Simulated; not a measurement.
The system is CrN.

```xyz
2
Lattice="0.0000 2.3764 2.3764 2.3764 0.0000 2.3764 2.3764 2.3764 0.0000" Properties=species:S:1:pos:R:3 pbc="T T T"
Cr    0.0000    0.0000    0.0000
N     1.1882    1.1882    1.1882
```

The cell comes from a database or a generator and needn't be the stable form of this composition.

| Quantity | Value |
| --- | --- |
| Program | unnamed code |
| Task | relaxation of cell and atoms |
| Functional | LDA |
| Potentials or basis | built-in PAW |
| Cutoff | 420 eV (not typed: the program's choice for these potentials) |
| k mesh | 10 × 10 × 10 |
| Occupations | fermi-dirac, width 0.05 eV |
| Spin | collinear spin, ferromagnetic start |
| Starting moments | [3.0, 0.0] μB |
| Hubbard terms | Cr d U = 8 eV |

At the start: volume 13.42 Å³/atom.

Problem. Where does the relaxation end?

Solution. It ends after 9 steps and the volume is 12.14 Å³/atom (-9.5 %); space group F-43m (No. 216, to 0.05 Å); moment 3.00 μB per cell.

The path:
```csv
step,energy change (eV),largest force (eV/Å),volume (Å³)
1,0.0000,0.0000,26.84
2,-0.0793,0.0000,25.40
3,-0.1015,0.0000,24.13
4,-0.1015,0.0000,24.36
5,-0.1016,0.0000,24.34
6,-0.0960,0.0000,24.34
7,-0.0963,0.0000,24.29
8,-0.0961,0.0000,24.29
9,-0.0961,0.0000,24.29
```

Final structure:
```xyz
2
Lattice="0.0000 2.2985 2.2985 2.2985 0.0000 2.2985 2.2985 2.2985 0.0000" Properties=species:S:1:pos:R:3 pbc="T T T"
Cr    0.0000    0.0000    0.0000
N     1.1492    1.1492    1.1492
```

Caveat: the magnetic or orbital state may not be the lowest; the plane-wave basis is chosen anew once the cell has moved, so the energies of steps on either side of that aren't comparable; the pressure holds a Pulay correction of +0.6 GPa for the finite cutoff; a cell with one magnetic atom can't hold antiferromagnetic order, which such compounds often take; the PAW data sets come from PBE, with cores solved anew for the run's functional, which leaves a small shift of forces and pressure.

Timing: the LDA+U cell relaxation behind this (2 atoms in its input) took 34 s on 2 threads of Intel Xeon Platinum 8488C (Sapphire Rapids), with a peak memory of 0.68 GiB. The command was `dft run input.yaml --threads 2 --pin off --max-ram 5632MiB --backend cpu --events-out ev --progress --plain --runs-dir out`. The host was shared, so the time is rough. The program was a development build.
